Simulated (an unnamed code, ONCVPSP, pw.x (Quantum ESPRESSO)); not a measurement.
# Equation-of-state test of one ONCV potential (osmium (Os))

Os (Z = 76), optimised norm-conserving Vanderbilt (ONCV), made with ONCVPSP 4.0.1 (PBEsol, scalar-relativistic). Core [Kr] 4d10 4f14, reference 5s2 5p6 5d5 (charge +3). Waves: 5s: rc 1.75 bohr, ncon 3, nbas 7, qcut 7.8 1/bohr, local; 5p: rc 1.95 bohr, ncon 3, nbas 8, qcut 5.9 1/bohr, 2 projectors, debl 3.5 Ha; 5d: rc 1.80 bohr, ncon 4, nbas 9, qcut 9 1/bohr, 2 projectors, debl 2.4 Ha. Local part: the s channel. Core correction: polynomial model core, fcfact 0.55.

In the p channel the program set the typed energies aside and used -2.988, 0.050 Ha.

Atomic tests: cutoffs needed: 20 Ha and 23 Ha (the cutoffs (Ha) at which the residual kinetic energy of the hardest occupied pseudo-wave falls to 1 and 0.1 mHa per electron); ghost test: no bound ghost flagged; GHOST(+) flags only above 600 eV; configuration tests: 3 of 4 tests not solved or not reliable.

Crystal test: fcc Os in pw.x 7.5, no spin, 15³ k-points, Fermi–Dirac smearing 0.01 Ry, cutoffs 55/220 Ry. The reference is all-electron LAPW (unnamed code) with the same functional, mesh and smearing; V0 and B0 come from Birch–Murnaghan fits to the pressures at five volumes. Errors are pseudo minus all-electron; Δ is the rms difference of the E(V) curves that follow from these fits, minima aligned, over ±6 % about the mean V0. Mesh and smearing are coarse, so the numbers serve the comparison and aren't converged zero-temperature values; the lattice is a test structure that the element need not adopt.

All-electron: a0 = 3.821 Å (V0 = 13.94 Å³/atom), B0 = 421.5 GPa.

Q: How far does the potential miss the all-electron equation of state?

A: mean pressure error (GPa): -22.56. The pressure does not cross zero within the volumes sampled, so no fit is given. This is a poor potential for the solid. Atomic configuration tests: 3 of 4 tests not solved or not reliable.

```
V (Å³/atom)  P all-electron (GPa)  P pseudo (GPa)
     13.250                 24.33           -3.10
     13.598                 11.25          -13.46
     13.947                 -0.08          -22.33
     14.296                 -9.89          -29.98
     14.644                -18.38          -36.67
```

Q: At the middle volume, how do free energy and pressure move when the wave cutoff is lowered (ecutrho kept at four times it)?

A:

```tsv
cutoff (Ry)	shift of F (meV/atom)	shift of P (GPa)
25	+1576.5	-37.26
33	+531.6	-10.38
44	+60.0	-5.16
```

Input at the middle volume:

```
&control
  calculation='scf', prefix='x', pseudo_dir='./', outdir='./tmp', tstress=.true., disk_io='none'
/
&system
  ibrav=0, nat=1, ntyp=1, ecutwfc=55, ecutrho=220, nbnd=16,
  occupations='smearing', smearing='fd', degauss=0.01
/
&electrons
  conv_thr=1e-09, mixing_beta=0.4, electron_maxstep=70
/
ATOMIC_SPECIES
Os 1.0 Os.UPF
CELL_PARAMETERS angstrom
  0.00000000 1.91051419 1.91051419
  1.91051419 0.00000000 1.91051419
  1.91051419 1.91051419 0.00000000
ATOMIC_POSITIONS crystal
Os 0.0000 0.0000 0.0000
K_POINTS automatic
15 15 15 0 0 0
```

```bash
pw.x < Os.scf.in > Os.scf.out
```

Lines of the output:

```
Message from routine setup:
     using ibrav=0 with symmetry is DISCOURAGED, use correct ibrav instead
     lattice parameter (alat)  =       5.1058  a.u.
     unit-cell volume          =      94.1190 (a.u.)^3
     number of electrons       =        16.00
     number of Kohn-Sham states=           16
     kinetic-energy cutoff     =      55.0000  Ry
     charge density cutoff     =     220.0000  Ry
     scf convergence threshold =      1.0E-09
     Exchange-correlation= PBESOL
     number of k points=   120  Fermi-Dirac smearing, width (Ry)=  0.0100
     iteration #  1     ecut=    55.00 Ry     beta= 0.40
     total energy              =    -228.86450816 Ry
     estimated scf accuracy    <       6.45712163 Ry
     iteration #  2     ecut=    55.00 Ry     beta= 0.40
     total energy              =    -229.07144926 Ry
     estimated scf accuracy    <       0.59957472 Ry
     iteration #  3     ecut=    55.00 Ry     beta= 0.40
     total energy              =    -229.22450410 Ry
     estimated scf accuracy    <       0.00904821 Ry
     iteration #  4     ecut=    55.00 Ry     beta= 0.40
     total energy              =    -229.22727027 Ry
     estimated scf accuracy    <       0.00472744 Ry
     iteration #  5     ecut=    55.00 Ry     beta= 0.40
     total energy              =    -229.22791667 Ry
     estimated scf accuracy    <       0.00008694 Ry
     iteration #  6     ecut=    55.00 Ry     beta= 0.40
     total energy              =    -229.22794087 Ry
     estimated scf accuracy    <       0.00014196 Ry
     iteration #  7     ecut=    55.00 Ry     beta= 0.40
     total energy              =    -229.22797212 Ry
     estimated scf accuracy    <       0.00000034 Ry
     iteration #  8     ecut=    55.00 Ry     beta= 0.40
     total energy              =    -229.22797227 Ry
     estimated scf accuracy    <       0.00000004 Ry
     iteration #  9     ecut=    55.00 Ry     beta= 0.40
     the Fermi energy is    25.8256 ev
!    total energy              =    -229.22797227 Ry
     estimated scf accuracy    <          9.2E-10 Ry
     smearing contrib. (-TS)   =      -0.00299022 Ry
     The total energy is F=E-TS. E is the sum of the following terms:
     one-electron contribution =     -22.01046162 Ry
     hartree contribution      =      23.52654674 Ry
     xc contribution           =     -68.19101599 Ry
     ewald contribution        =    -162.55005118 Ry
     convergence has been achieved in   9 iterations
          total   stress  (Ry/bohr**3)                   (kbar)     P=     -223.32
     Message from routine punch:
     Nothing written, as per user request (disk_io='none')
```

The run at the middle volume (120 k-points, 9 iterations) took about 9 s on one core of a shared host (Intel(R) Xeon(R) 6975P-C, 192 threads, 378 GiB, load 90).
